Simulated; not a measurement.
**Notes on BaMoO$_{3}$**

```
CELL_PARAMETERS angstrom
4.01501 0.00000 0.00000
0.00000 4.01501 0.00000
0.00000 0.00000 4.01501
ATOMIC_POSITIONS crystal
Ba 0.00000 0.00000 0.00000
Mo 0.50000 0.50000 0.50000
O 0.50000 0.50000 0.00000
O 0.00000 0.50000 0.50000
O 0.50000 0.00000 0.50000
```

Method: r2SCAN, no spin polarisation; PAW, plane waves to 500 eV, 8×8×8 Γ-centred mesh, fermi-dirac occupations (width 0.1 eV), atoms fixed.

**Charges.** Bader charges in e: Ba +1.57, Mo +2.23, O -1.27. In the mean Mo gives up most and O takes most.
**Contacts.** Mo–O at 2.01 Å: least valence density 0.76 e/Å³ and ELF 0.19 there. Ba–O at 2.84 Å: least valence density 0.17 e/Å³ and ELF 0.07 there. These are pseudo-fields; inside the PAW spheres they differ from the all-electron ones.
**Electronic structure.** It is a metal, with about 1.8 states/eV a cell as the mean within 0.25 eV of the Fermi level, mostly Mo d (72 %) and O p (23 %).
**Stress.** The pressure is 3.5 GPa (compression positive), so with the atoms held at these fractions the cell would first expand.
**Formation energy.** -2.62 eV an atom against the elements' usual phases (free molecules for gases, crystals otherwise, with no correction for O₂ or N₂), so it is bound against them; other compounds may still compete. Relaxing would lower it.

Origin: a known structure type with other elements, at an estimated volume, so it need not be a known compound. Caveats: many states at the Fermi level without spin polarisation, so a magnetic state may lie lower; correlation that this level lacks may open a gap in such a compound.

It took 56 s on 1 thread of Arm Neoverse V1, on a shared host, peak memory 0.5 GiB, starting from a saved density. The time holds forces, stress, Bader, DOS, bands, ELF.
